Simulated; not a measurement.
Cu Kα1 powder pattern (kinematic, no thermal factors).
2θ (°) (relative intensity): 14.06 (92), 26.45 (3), 27.39 (59), 30.07 (16), 34.11 (100), 39.15 (20), 43.09 (2), 44.92 (27), 46.68 (40), 49.00 (22), 50.74 (2), 51.27 (20), 54.98 (8), 56.53 (3), 58.12 (3), 58.63 (4), 59.07 (19), 62.51 (5), 65.40 (4), 65.43 (2), 66.79 (8), 66.85 (2), 71.40 (3), 71.84 (7), 73.23 (2), 74.93 (6), 76.26 (2), 77.63 (1), 78.08 (10), 78.46 (16), 81.51 (4), 84.15 (1), 85.40 (8), 85.46 (5), 86.67 (6), 88.38 (4)

The pattern is computed from a structure relaxed with DFT PBE+D3(BJ), scalar-relativistic, plane waves, PAW. No spin polarisation. Its elements are Cl, Ge.

**Question.** Give the structure.

**Answer.** GeCl₂.
Space group P-3m1 (No. 164). a = 3.888 Å, b = 3.888 Å, c = 12.585 Å, α = 90.00°, β = 90.00°, γ = 120.00°
```tsv
atom	site	symmetry	x	y	z
Ge	2d	3m.	0.3333	0.6667	0.7622
Cl	2c	3m.	0.0000	0.0000	0.6438
Cl	2d	3m.	0.6667	0.3333	0.8803
```

A pattern alone doesn't exclude other cells with like lines; this is the one computed.

The structure comes from a generated guess; another structure or a mixture of phases may lie lower.

Wall time of the runs with 6 atoms in the input, where recorded: PBE+D3(BJ) cell relaxation, 51 s; PBE+D3(BJ) single point, 2.7 min. They ran on one thread of Intel Xeon at 2.5 GHz (Skylake/Cascade Lake). The times give a sense of scale, and aren't a controlled comparison. The hosts were shared, and the program was a development build.
